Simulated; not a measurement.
Structure types of InP compared at 61 GPa

Structure types of InP are relaxed in primitive cells with their symmetry kept at 61 GPa, on PAW files; LAPW relaxes the small cells further and takes the PAW cell for the others (marked *). The enthalpy is E + pV at zero temperature, without zero-point motion. Only the types listed were tried, and differences under about 5 meV/atom are mesh noise. The real phase may be another.

Level of theory: DFT with PBE, scalar-relativistic, in the program; Fermi–Dirac smearing of 0.08 eV, no spin polarisation. LAPW: all electrons, basis error target 0.5 meV/atom; PAW: frozen-core files, cutoff 420 eV.

k meshes: rocksalt 15×15×15, CsCl 14×14×14, zincblende 13×13×13, wurtzite 10×10×5, NiAs 11×11×6.

```json
{"start type": "rocksalt", "ends as": "rocksalt, Fm-3m", "a, b, c (Å)": "4.919, 4.919, 4.919", "V (Å³/atom)": "14.88", "H − H(lowest), LAPW (meV/atom)": "0.0"}
{"start type": "CsCl", "ends as": "CsCl, Pm-3m", "a, b, c (Å)": "3.037, 3.037, 3.037", "V (Å³/atom)": "14.00", "H − H(lowest), LAPW (meV/atom)": "5.9"}
{"start type": "zincblende", "ends as": "zincblende, F-43m", "a, b, c (Å)": "5.201, 5.201, 5.201", "V (Å³/atom)": "17.58", "H − H(lowest), LAPW (meV/atom)": "1083.8"}
{"start type": "wurtzite*", "ends as": "wurtzite, P6_3mc", "a, b, c (Å)": "3.549, 3.549, 6.387", "V (Å³/atom)": "17.41", "H − H(lowest), LAPW (meV/atom)": "?"}
{"start type": "NiAs*", "ends as": "NiAs, P6_3/mmc", "a, b, c (Å)": "3.362, 3.362, 6.121", "V (Å³/atom)": "14.98", "H − H(lowest), LAPW (meV/atom)": "?"}
```

**Question.** What belongs in the row "wurtzite*", column "H − H(lowest), LAPW (meV/atom)"?

**Answer.** 1070.7.

**Question.** Give the missing entry: row "NiAs*", column "H − H(lowest), LAPW (meV/atom)".

**Answer.** 131.2.

**Question.** Would CsCl gain on rocksalt at higher pressure?

**Answer.** Yes: dH/dp = V, and its volume is smaller by 0.88 Å³/atom. Held constant, that would close the gap after about 1.1 GPa more, a rough figure, since the volume difference changes with pressure.

Time and hardware: 10 timed runs behind this (inputs of 2 to 4 atoms) took 7.5 s to 2.2 min of wall time each (median 55 s), on one thread of Arm Neoverse V1. Launch command: `dft run input.yaml --threads 1 --pin off --max-ram 3584MiB --backend cpu --events-out ev --progress --plain --runs-dir out`. The hosts were shared, so the times are rough. The program was a development build.
